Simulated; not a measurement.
# NaHO: the cost of one run

All numbers are computed with an electronic-structure code through its Python package. Level of theory: DFT LDA, plane waves, PAW.

## (1) The structure

Symmetry: Cmcm, No. 63, orthorhombic system. The conventional cell has a = 3.369 Å, b = 10.903 Å, c = 3.353 Å, α = 90.00°, β = 90.00°, γ = 90.00°. Na (site symmetry m2m) is surrounded by 5 O at 2.28 to 2.40 Å. Around H (site symmetry m2m) lie 1 O at 0.97 Å. O (site symmetry m2m) has 1 H at 0.97 Å as nearest neighbours.

The script holds or builds the structure itself.

## (2) The script

Input file analyse.py:

```python
# -*- coding: utf-8 -*-
"""Bonding analysis of NaHO."""

from pathlib import Path

import dft as az
import matplotlib.pyplot as plt
import numpy as np
from pymatgen.analysis.ewald import EwaldSummation
from pymatgen.core import Structure

crystal = (
    az.Lattice.of((1.684294, -5.451258, 0.0), (1.684294, 5.451258, 0.0), (0.0, 0.0, 3.353145))
    .atom("Na", (0.339311, 0.660689, 0.25))
    .atom("Na", (0.660689, 0.339311, 0.75))
    .atom("H", (0.041956, 0.958044, 0.25))
    .atom("H", (0.958044, 0.041956, 0.75))
    .atom("O", (0.869526, 0.130474, 0.75))
    .atom("O", (0.130474, 0.869526, 0.25))
)

model = (
    crystal.calculation()
    .kpoints(spacing=0.4)
    .occupations("fixed")
    .functional("LDA")
    .compute(density=True, potential=True, output_files={"volumetric_format": ["xsf", "npy"]}, bader_charges=True, density_of_states={"energy_step": 0.05, "projected": True})
)
outcome = model.run(threads=1)
data = outcome.report

print("%-22s %14.5f eV" % ("F = E - TS", data["free_energy_ev"]))
print("%-22s %14.5f eV" % ("E", data["internal_energy_ev"]))
print("%-22s %14.5f eV" % ("Harris-Foulkes", data["harris_foulkes_ev"]))
print("%-22s %14.5f eV" % ("Fermi level", data["fermi_energy_ev"]))

folder = Path(outcome.write_results("volumes"))
print(sorted(path.name for path in folder.iterdir()))
head = (folder / "rho.xsf").read_text().split("BEGIN_BLOCK")[0]
print(head)

final = Structure(outcome.lattice.cell_ang, [s.symbol for s in outcome.lattice.sites], [s.position_frac for s in outcome.lattice.sites])
# point charges of the Bader values: a model, not a term of the DFT energy
charges = [a.partial_charge_e for a in outcome.bader_charges().atoms]
shift = sum(charges) / len(charges)
ionic = final.copy()
ionic.add_oxidation_state_by_site([q - shift for q in charges])
print("Bader charges", [round(q, 3) for q in charges])
print(f"point-charge energy {EwaldSummation(ionic).total_energy / len(ionic):.3f} eV/atom")

field = sum(channel.density_e_per_ang3 for channel in outcome.density().channels[:2])
fig, ax = plt.subplots(figsize=(4, 3.4))
shown = ax.imshow(np.log10(np.clip(field[:, :, 0].T, 1e-3, None)), origin="lower", extent=(0, 1, 0, 1))
fig.colorbar(shown, label="log10 density (e/A^3)")
ax.set(xlabel="fraction of grid vector 1", ylabel="fraction of grid vector 2")
fig.savefig("density_plane.png", dpi=100)
print(f"plane through the origin: {field[:, :, 0].min():.4f} to {field[:, :, 0].max():.4f} e/A^3")

dos = outcome.density_of_states()
energy = np.asarray(dos.energies_ev) - dos.fermi_ev
projected = outcome.projected_density_of_states()
# electrons in each projected shell, from the curves below the Fermi level
step = energy[1] - energy[0]
for index, site in enumerate(projected.sites):
    for shell in site.shells:
        curve = sum(np.sum(part.g_bin_mean_per_ev, axis=0) for part in shell.curves)
        print(f"site {index} {site.species:2s} {shell.label:3s} filled {curve[energy <= 0].sum() * step:7.3f}  at E_F {np.interp(0, energy, curve):7.3f} /eV")
```

## (3) Running it

The run is started by

```
$ python analyse.py
```

**Question.** How long does this script take on 1 thread of Arm Neoverse V2, shared host, and how much memory does it need?

About 47 s, with a peak of 0.43 GiB.
